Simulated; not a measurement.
# CuO (P4/nmm): notebook

Aim: see how the results for CuO move with the level of theory and the settings. Levels: PBE, PBE+U. Tasks: band structure.

Everything below comes from runs of the program. Logs are shortened: lines on timing, memory, paths and dates and some standing lists are left out, and cuts for length are marked.

## 1. The structure

It takes space group P4/nmm (No. 129, tetragonal). Conventional cell: a = 3.175 Å, b = 3.175 Å, c = 4.650 Å, α = 90.00°, β = 90.00°, γ = 90.00°. Cu (site symmetry -4m2) is surrounded by 4 O at 2.02 Å and 4 Cu at 2.25 Å. O (site symmetry 4mm) has 4 Cu at 2.02 Å as nearest neighbours.

The cell was built by a generator and needn't be a form met in nature.

## 2. Band structure, PBE

input.yaml

```yaml
crystal:
  lattice:
    - [3.1754955, 0.0, 0.0]
    - [0.0, 3.1754955, 0.0]
    - [0.0, 0.0, 4.64953187]
  atoms:
    - { symbol: Cu, position: [0.0, 0.0, 0.0] }
    - { symbol: Cu, position: [0.5, 0.5, 0.0] }
    - { symbol: O, position: [0.5, 0.0, 0.267] }
    - { symbol: O, position: [0.0, 0.5, 0.733] }
hamiltonian:
  xc: pbe
  pseudopotentials: { kind: paw }
kpoints:
  mp_grid: { grid: [8, 8, 6] }
  band_path:
    path:
      - [[0.0, 0.0, 0.0], [0.0, 0.5, 0.0], [0.5, 0.5, 0.0], [0.0, 0.0, 0.0], [0.0, 0.0, 0.5], [0.0, 0.5, 0.5], [0.5, 0.5, 0.5], [0.0, 0.0, 0.5]]
      - [[0.0, 0.5, 0.0], [0.0, 0.5, 0.5]]
      - [[0.5, 0.5, 0.0], [0.5, 0.5, 0.5]]
    npoints: 14
scf:
  occupations: { method: fermi_dirac, width: 0.05 }
  n_extra_bands: 10
output:
  forces: true
  stress: true
  eigenvalues: true
  fatbands: true
  write_density: true
  write_potential: true
  elf: true
  volumetric_format: npy
```

Potentials or basis: built-in PAW.

Command:

```bash
> dft run input.yaml --threads 2 --pin off --max-ram 5632MiB --backend cpu --events-out ev --progress --plain --runs-dir out
```

The log of the run:

```text
Warning: RAYON_NUM_THREADS=2 ignored (pool sized by the plan → 2); use --threads N
scf.n_extra_bands = 10 over 25 filled bands (N_el = 50.0): the run solves 35 bands
Engine: dft, x86_64-unknown-linux-gnu
Pseudopotentials: kind: paw
Pseudopotential: Cu, paw, valence charge 19, recommended cutoff 420 eV (normal), Cu.paw
Pseudopotential: O, paw, valence charge 6, recommended cutoff 420 eV (normal), O.paw
Functional definition: PBE
  parameter kappa = 0.804
  parameter beta = 0.06672455060314922
  exchange = pbe_x(kappa = kappa, mu = beta*pi^2/3)
  correlation = pbe_c(beta = beta)
Crystal: 4 atoms, lattice volume = 46.885 Å³
Basis set: ecut = 420 eV, 935 PW (Γ), exchange–correlation on 48×48×64 points (8 copies of the dense FFT grid, shifted against one another)
Bands: 35, of which v1, the nominal top of the filled ones, is band 25 counted from 1 (24 counted from 0)
Symmetry: 16 space group operations
Space group: P4/nmm (ITA 129), of the structure as read, at distance tolerance 3.6e-5 Å
k-points: 60 of 384
Non-local potential: Cu, projectors of the file, l = 0: 3, l = 1: 2, l = 2: 3, l = 3: 1
Non-local potential: O, projectors of the file, l = 0: 2, l = 1: 2, l = 2: 1
PAW form: soft (Blöchl's): semilocal exchange-correlation on the pseudo side does not see the compensation charge
PAW one-centre angular grid: Cu, 590 points (default); XC on 64 Gauss nodes
PAW one-centre angular grid: O, 110 points (default); XC on 64 Gauss nodes
Initial density: superposition of atomic densities (neutral atoms: chi_scale 0, normalization atom), corrected by the library's trained network
Initial wavefunctions: pseudopotential atomic-orbital guess
Functional: x = pbe(κ = 0.804, μ = 0.2195149727645171), c = pbe(β = 0.06672455060314922)
SCF iter   1: F=—  HF=-14378.985249 eV  |F-HF|=—  |Δ(HF+E_count)|=         —  Δρ=1.77e-2  dr2=1.08e-1  ethr=1.77e-3  ⟨swp⟩=5.9  Hψ=8713  notcnv=0  defer=22
preconditioner: auto → LDOS  [metal: Δε(μ)=0.007 eV  Ē_g=15.355 eV  σ=0.050 eV  W_gap=0.04  n_scr=16 (ndim 8)  ℏωp=31.6 eV  f_vac=0.220  D(μ)=6.39/eV (n_scr^D=106)  β→1.0]
SCF iter   2: F=—  HF=-14378.976421 eV  |F-HF|=—  |Δ(HF+E_count)|=   8.83e-3  Δρ=8.88e-3  dr2=4.75e-2  ethr=2.16e-4  ⟨swp⟩=2.6  Hψ=3706  notcnv=0  defer=151
SCF iter   3: F=—  HF=-14378.986603 eV  |F-HF|=—  |Δ(HF+E_count)|=   1.02e-2  Δρ=1.72e-2  dr2=9.01e-2  ethr=9.51e-5  ⟨swp⟩=2.0  Hψ=3612  notcnv=0  defer=151  recentre
SCF iter   4: F=—  HF=-14378.972056 eV  |F-HF|=—  |Δ(HF+E_count)|=   1.45e-2  Δρ=8.79e-3  dr2=3.17e-2  ethr=9.51e-5  ⟨swp⟩=2.0  Hψ=3064  notcnv=0  defer=151
SCF iter   5: F=—  HF=-14378.968898 eV  |F-HF|=—  |Δ(HF+E_count)|=   3.16e-3  Δρ=2.84e-3  dr2=3.21e-3  ethr=6.34e-5  ⟨swp⟩=2.0  Hψ=2241  notcnv=0  defer=151
SCF iter   6: F=—  HF=-14378.968535 eV  |F-HF|=—  |Δ(HF+E_count)|=   3.63e-4  Δρ=1.87e-4  dr2=1.09e-5  ethr=6.43e-6  ⟨swp⟩=1.3  Hψ=2476  notcnv=0  defer=151
SCF iter   7: F=—  HF=-14378.968574 eV  |F-HF|=—  |Δ(HF+E_count)|=   3.88e-5  Δρ=3.66e-5  dr2=3.61e-7  ethr=2.17e-8  ⟨swp⟩=2.0  Hψ=3057  notcnv=0  defer=151
SCF iter   8: F=-14378.968574 eV  HF=-14378.968574 eV  |F-HF|=2.35e-8  |Δ(HF+E_count)|=   6.27e-7  Δρ=8.50e-6  dr2=3.11e-8  ethr=2.00e-10  ⟨swp⟩=13.4  Hψ=15577  notcnv=0
SCF 1 converged in 8 iterations: F = -14378.968574 eV  dr2 = 3.11e-8
NSCF: frozen V_eff on 129 k-points
SCF converged after 8 iterations
Free energy (F): -14378.968574 eV
Harris-Foulkes:  -14378.968574 eV  (|F-HF|=2.35e-8)
Internal energy: -14378.911166 eV  (E = F + TS)
E sigma→0 (E₀):  -14378.939870 eV
Entropy (-TS):   -0.057408 eV (-14.352 meV/atom)
Fermi energy:    8.738775 eV
--- Per-component energies (eV) ---
  E_band       = -1011.429654
  E_kinetic    = 942.039923
  E_local      = -12561.137019  (includes V_loc(G=0)·N_el)
  E_nonlocal   = 881.888999
  E_hartree    = 5556.496251
  E_xc         = -324.357807
  E_vxc        = -416.362179  (∫ρ·V_xc dr)
  E_paw        = -3639.504549  (= ΣΔE_a)
  E_vpaw       = -970.839468  (= ΣTr[D̂ρ^β])
  E_aug_tail   = 0.005552  (compensation charges beyond the density's cutoff)
  E_ewald      = -5234.342517
  E_smearing   = -0.057408  (= −TS)
  E_closure    = -0.000000  (closes the sum)
  Σ components = -14378.968574   (vs F -14378.968574, Δ=0.00e0)
--- Forces (eV/Å), atoms counted from 1 ---
  atom   1  Cu     0.00000000     0.00000000    -0.00000000
  atom   2  Cu    -0.00000000     0.00000000    -0.00000000
  atom   3  O      0.00000000     0.00000000    -0.90316969
  atom   4  O     -0.00000000     0.00000000     0.90316969
  max |Σ_I F_I| component: 0.00e0 eV/Å
--- Stress (GPa, compression-positive) ---
       29.314272       0.000000      -0.000000
        0.000000      29.314272      -0.000000
       -0.000000      -0.000000      -8.326696
  P = ⅓ Tr σ = 16.7673 GPa (167.673 kbar)
--- Band table (eV; the first three rows and the last of 60) ---
  k-point 0: bands = ["-103.7546", "-103.6998", "-61.2286", "-61.2286", "-61.1288", "-61.0815", "-61.0155", "-61.0155", "-9.8052", "-8.9882", "2.3073", "3.3118", "3.8187", "3.8187", "4.2315", "5.1118", "5.1118", "6.8879", "6.9078", "7.4808", "7.6683", "7.6683", "8.2561", "8.4040", "9.1707", "9.1707", "9.8604", "15.2236", "19.6535", "19.6535", "20.8601", "20.9810", "23.7148", "29.0423", "29.3315"]
  k-point 1: bands = ["-103.7546", "-103.6998", "-61.2286", "-61.2286", "-61.1288", "-61.0815", "-61.0154", "-61.0154", "-9.7624", "-9.0351", "2.3494", "3.2223", "3.7891", "3.7891", "4.2316", "5.1534", "5.1534", "6.8945", "6.9134", "7.4808", "7.6925", "7.6925", "8.2228", "8.2561", "9.1299", "9.1299", "10.2841", "15.0608", "19.6501", "19.6501", "20.9633", "21.1682", "23.3541", "27.6563", "28.5642"]
  k-point 2: bands = ["-103.7545", "-103.6998", "-61.2287", "-61.2287", "-61.1287", "-61.0815", "-61.0154", "-61.0154", "-9.6538", "-9.1521", "2.4783", "2.9996", "3.7348", "3.7348", "4.2319", "5.2314", "5.2314", "6.8910", "6.9246", "7.4808", "7.7472", "7.7472", "8.0337", "8.2561", "9.0420", "9.0420", "11.0479", "14.6479", "19.6445", "19.6445", "21.2767", "21.8390", "22.5988", "25.2435", "27.9396"]
  k-point 59: bands = ["-103.7268", "-103.7268", "-61.2566", "-61.2566", "-61.1044", "-61.1044", "-60.9953", "-60.9953", "-8.9418", "-8.9418", "2.9707", "2.9707", "4.5854", "4.5854", "5.0080", "5.0080", "5.4748", "5.4748", "5.9587", "5.9587", "6.9666", "6.9666", "7.0973", "7.0973", "8.4521", "8.4521", "15.2380", "15.2380", "17.9922", "17.9922", "22.1033", "22.1033", "22.6336", "22.6336", "26.7399"]
```

rho_z.tsv:

```text
# z_ang	rho[e/angstrom^3]
# format = dft-planar-average/11
# lattice	3.175495500	0.000000000	0.000000000
# lattice	0.000000000	3.175495500	0.000000000
# lattice	0.000000000	0.000000000	4.649531870
# sites	4
# site	29	0.000000000	0.000000000	0.000000000
# site	29	1.587747750	1.587747750	0.000000000
# site	8	1.587747750	0.000000000	1.241425009
# site	8	0.000000000	1.587747750	3.408106861
0.000000	5.304488e0
0.145298	4.466532e0
0.290596	2.785879e0
0.435894	1.471891e0
0.581191	8.145646e-1
0.726489	5.868396e-1
[... 24 lines left out ...]
4.358936	2.785879e0
4.504234	4.466532e0
```

It took 5.6 s on 2 threads of AMD EPYC 7B13 (Zen 3), shared host; peak memory 0.46 GiB.

Results:

| Quantity | Value |
| --- | --- |
| Free energy | -14378.9686 eV |
| Pressure | 16.8 GPa |
| Largest force | 0.903 eV/Å |
| Band gap on the k mesh | none (metal or under the smearing width) |

Forces on the atoms (eV/Å):
```
Cu   0.000  0.000  0.000
Cu   0.000  0.000  0.000
O    0.000  0.000 -0.903
O    0.000  0.000  0.903
```

Stress tensor (GPa, compression positive):
```
29.31  0.00  0.00
 0.00 29.31  0.00
 0.00  0.00 -8.33
```

Levels at the corners of the path, in eV from the Fermi level:
| point | band 22 | band 23 | band 24 | band 25 | band 26 | band 27 | band 28 | band 29 |
| --- | --- | --- | --- | --- | --- | --- | --- | --- |
| Γ | -1.07 | -0.48 | -0.33 | 0.43 | 0.43 | 1.12 | 6.48 | 10.91 |
| X | -2.31 | -0.25 | -0.25 | -0.01 | -0.01 | 5.25 | 5.25 | 10.61 |
| M | -1.64 | -1.54 | -1.54 | -0.40 | -0.40 | 5.59 | 5.59 | 9.26 |
| Γ | -1.07 | -0.48 | -0.33 | 0.43 | 0.43 | 1.12 | 6.48 | 10.91 |
| Z | -0.96 | -0.75 | -0.48 | 0.26 | 0.26 | 2.72 | 5.63 | 10.90 |
| R | -2.35 | 0.03 | 0.03 | 0.10 | 0.10 | 5.08 | 5.08 | 9.72 |
| A | -1.77 | -1.64 | -1.64 | -0.29 | -0.29 | 6.50 | 6.50 | 9.25 |
| Z | -0.96 | -0.75 | -0.48 | 0.26 | 0.26 | 2.72 | 5.63 | 10.90 |
| X | -2.31 | -0.25 | -0.25 | -0.01 | -0.01 | 5.25 | 5.25 | 10.61 |
| R | -2.35 | 0.03 | 0.03 | 0.10 | 0.10 | 5.08 | 5.08 | 9.72 |
| M | -1.64 | -1.54 | -1.54 | -0.40 | -0.40 | 5.59 | 5.59 | 9.26 |
| A | -1.77 | -1.64 | -1.64 | -0.29 | -0.29 | 6.50 | 6.50 | 9.25 |

Caveat: the pressure holds a Pulay correction of +0.7 GPa for the finite cutoff; the run has no spin polarisation; semilocal functionals often make such compounds metallic where correlation or magnetic order opens a gap, which also shifts bond lengths. With open d or f shells a metallic result of PBE can be an artefact of self-interaction; +U or a hybrid may open a gap.

## 3. Band structure, PBE+U

Edit input.yaml of step 2 so:

```diff
@@ -13,2 +13,3 @@
   pseudopotentials: { kind: paw }
+  hubbard: { sites: [{ species: Cu, l: d, u_eff: 1.0 }] }
 kpoints:
@@ -28,6 +29,2 @@
   eigenvalues: true
-  fatbands: true
-  write_density: true
-  write_potential: true
-  elf: true
-  volumetric_format: npy
+  fatbands: false
```

Potentials or basis: built-in PAW.

Command:

```bash
> dft run input.yaml --threads 2 --pin off --max-ram 5632MiB --backend cpu --events-out ev --progress --plain --runs-dir out
```

It took 6.3 s on 2 threads of AMD EPYC 7B13 (Zen 3), shared host; peak memory 0.47 GiB.

It converged, with:

```
Free energy            : -14378.5199 eV
Pressure               : 17.1 GPa
Largest force          : 0.807 eV/Å
Band gap on the k mesh : none (metal or under the smearing width)
```

Forces in eV/Å, atoms in the order of the input:
```
Cu   0.000  0.000  0.000
Cu   0.000  0.000  0.000
O    0.000  0.000 -0.807
O    0.000  0.000  0.807
```

Stress tensor (GPa, compression positive):
```
29.37  0.00  0.00
 0.00 29.37  0.00
 0.00  0.00 -7.56
```

Levels at the corners of the path, in eV from the Fermi level:
| point | band 22 | band 23 | band 24 | band 25 | band 26 | band 27 | band 28 | band 29 |
| --- | --- | --- | --- | --- | --- | --- | --- | --- |
| Γ | -1.12 | -0.65 | -0.30 | 0.46 | 0.46 | 1.26 | 6.65 | 11.10 |
| X | -2.46 | -0.27 | -0.27 | 0.00 | 0.00 | 5.40 | 5.40 | 10.78 |
| M | -1.76 | -1.61 | -1.61 | -0.49 | -0.49 | 5.76 | 5.76 | 9.44 |
| Γ | -1.12 | -0.65 | -0.30 | 0.46 | 0.46 | 1.26 | 6.65 | 11.10 |
| Z | -1.00 | -0.74 | -0.65 | 0.28 | 0.28 | 2.85 | 5.78 | 11.09 |
| R | -2.51 | 0.04 | 0.04 | 0.10 | 0.10 | 5.23 | 5.23 | 9.86 |
| A | -1.87 | -1.76 | -1.76 | -0.36 | -0.36 | 6.67 | 6.67 | 9.43 |
| Z | -1.00 | -0.74 | -0.65 | 0.28 | 0.28 | 2.85 | 5.78 | 11.09 |
| X | -2.46 | -0.27 | -0.27 | 0.00 | 0.00 | 5.40 | 5.40 | 10.78 |
| R | -2.51 | 0.04 | 0.04 | 0.10 | 0.10 | 5.23 | 5.23 | 9.86 |
| M | -1.76 | -1.61 | -1.61 | -0.49 | -0.49 | 5.76 | 5.76 | 9.44 |
| A | -1.87 | -1.76 | -1.76 | -0.36 | -0.36 | 6.67 | 6.67 | 9.43 |

Eigenvalues of the final occupation matrices:
| site | spin | trace | eigenvalues |
| --- | --- | --- | --- |
| site 1 | 1 | 4.77 | 0.92 0.92 0.97 0.98 0.98 |
| site 2 | 1 | 4.77 | 0.92 0.92 0.97 0.98 0.98 |

Caveat: the pressure holds a Pulay correction of +0.7 GPa for the finite cutoff; the run has no spin polarisation; U without spin polarisation on a metal has little footing.
